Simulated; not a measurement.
**Zincblende alloy of ZnS and ZnSe (16 of 32 S sites exchanged), 64 atoms**

PAW, plane waves. PBEsol relaxation of volume and atoms (shape held) at the single k point (¼, ¼, ¼) without its symmetry partners; single points on the relaxed atoms at the Γ point alone, onto which points of the small cell's zone fold. Arrangement: quasirandom. No spin–orbit coupling unless named.

Relaxed structure:

```yaml
crystal:
  lattice:
    - [10.98703, 0.00000, 0.00000]
    - [0.00000, 10.98703, 0.00000]
    - [0.00000, 0.00000, 10.98703]
  atoms:
    - { symbol: Zn, position: [0.99560, 0.99321, 0.00614] }
    - { symbol: Zn, position: [0.99959, 0.00953, 0.49902] }
    - { symbol: Zn, position: [0.99954, 0.49813, 0.00946] }
    - { symbol: Zn, position: [0.00519, 0.50665, 0.49363] }
    - { symbol: Zn, position: [0.50501, 0.00505, 0.99641] }
    - { symbol: Zn, position: [0.50008, 0.98886, 0.49871] }
    - { symbol: Zn, position: [0.49568, 0.50676, 0.00579] }
    - { symbol: Zn, position: [0.50041, 0.49863, 0.49929] }
    - { symbol: Zn, position: [0.25933, 0.24980, 0.99957] }
    - { symbol: Zn, position: [0.24050, 0.25176, 0.49786] }
    - { symbol: Zn, position: [0.24918, 0.74072, 0.00213] }
    - { symbol: Zn, position: [0.25092, 0.75130, 0.50869] }
    - { symbol: Zn, position: [0.75113, 0.25130, 0.01129] }
    - { symbol: Zn, position: [0.75351, 0.24468, 0.49488] }
    - { symbol: Zn, position: [0.74429, 0.75526, 0.00458] }
    - { symbol: Zn, position: [0.75191, 0.74980, 0.48909] }
    - { symbol: Zn, position: [0.25020, 0.99824, 0.24925] }
    - { symbol: Zn, position: [0.25473, 0.00496, 0.74643] }
    - { symbol: Zn, position: [0.24586, 0.49487, 0.24616] }
    - { symbol: Zn, position: [0.25036, 0.51025, 0.75133] }
    - { symbol: Zn, position: [0.75007, 0.00077, 0.25023] }
    - { symbol: Zn, position: [0.74539, 0.99304, 0.75557] }
    - { symbol: Zn, position: [0.75438, 0.50598, 0.24481] }
    - { symbol: Zn, position: [0.75021, 0.49952, 0.75062] }
    - { symbol: Zn, position: [0.99510, 0.25535, 0.25493] }
    - { symbol: Zn, position: [0.00547, 0.24536, 0.74754] }
    - { symbol: Zn, position: [0.99623, 0.74628, 0.24522] }
    - { symbol: Zn, position: [0.00429, 0.74565, 0.74536] }
    - { symbol: Zn, position: [0.49974, 0.25002, 0.24035] }
    - { symbol: Zn, position: [0.49582, 0.24629, 0.75452] }
    - { symbol: Zn, position: [0.50939, 0.75018, 0.25032] }
    - { symbol: Zn, position: [0.49507, 0.75527, 0.75709] }
    - { symbol: Se, position: [0.12309, 0.12790, 0.12585] }
    - { symbol: Se, position: [0.62347, 0.12111, 0.62461] }
    - { symbol: Se, position: [0.62377, 0.62987, 0.62513] }
    - { symbol: Se, position: [0.37085, 0.37479, 0.62603] }
    - { symbol: Se, position: [0.37876, 0.87334, 0.12215] }
    - { symbol: Se, position: [0.87898, 0.37528, 0.62081] }
    - { symbol: Se, position: [0.87511, 0.87483, 0.62213] }
    - { symbol: Se, position: [0.37561, 0.12533, 0.37526] }
    - { symbol: Se, position: [0.37313, 0.62544, 0.37278] }
    - { symbol: Se, position: [0.87349, 0.12377, 0.87785] }
    - { symbol: Se, position: [0.87504, 0.62669, 0.87956] }
    - { symbol: Se, position: [0.12710, 0.37644, 0.87653] }
    - { symbol: Se, position: [0.12212, 0.87297, 0.37585] }
    - { symbol: Se, position: [0.12770, 0.87409, 0.87443] }
    - { symbol: Se, position: [0.62749, 0.37497, 0.36915] }
    - { symbol: Se, position: [0.62242, 0.37529, 0.88073] }
    - { symbol: S, position: [0.12662, 0.12443, 0.62338] }
    - { symbol: S, position: [0.12368, 0.62237, 0.12682] }
    - { symbol: S, position: [0.12613, 0.62470, 0.62301] }
    - { symbol: S, position: [0.62610, 0.12325, 0.12538] }
    - { symbol: S, position: [0.62609, 0.62621, 0.12483] }
    - { symbol: S, position: [0.37472, 0.37669, 0.12376] }
    - { symbol: S, position: [0.37504, 0.87489, 0.62779] }
    - { symbol: S, position: [0.87476, 0.37623, 0.12911] }
    - { symbol: S, position: [0.87062, 0.87309, 0.12813] }
    - { symbol: S, position: [0.37572, 0.12296, 0.87566] }
    - { symbol: S, position: [0.37499, 0.62635, 0.87691] }
    - { symbol: S, position: [0.87484, 0.12435, 0.37129] }
    - { symbol: S, position: [0.87636, 0.62487, 0.37052] }
    - { symbol: S, position: [0.12229, 0.37668, 0.37285] }
    - { symbol: S, position: [0.62781, 0.87517, 0.37195] }
    - { symbol: S, position: [0.62200, 0.87423, 0.87832] }
```

**Question.** What are the mean bond lengths by pair (pairs within 1.2 times the sum of covalent radii, less contacts 15 % beyond the pair's median; cation–cation pairs of compounds aside; long ionic contacts are cut short by that bound)?

**Answer.** S–Zn 2.333 ± 0.010 Å (standard deviation, 64 bonds); Se–Zn 2.427 ± 0.009 Å (standard deviation, 64 bonds).

**Question.** What gap lies between the top filled and the lowest empty level in the single points?

**Answer.** HSE06 2.86 eV (37 s on NVIDIA GB300).
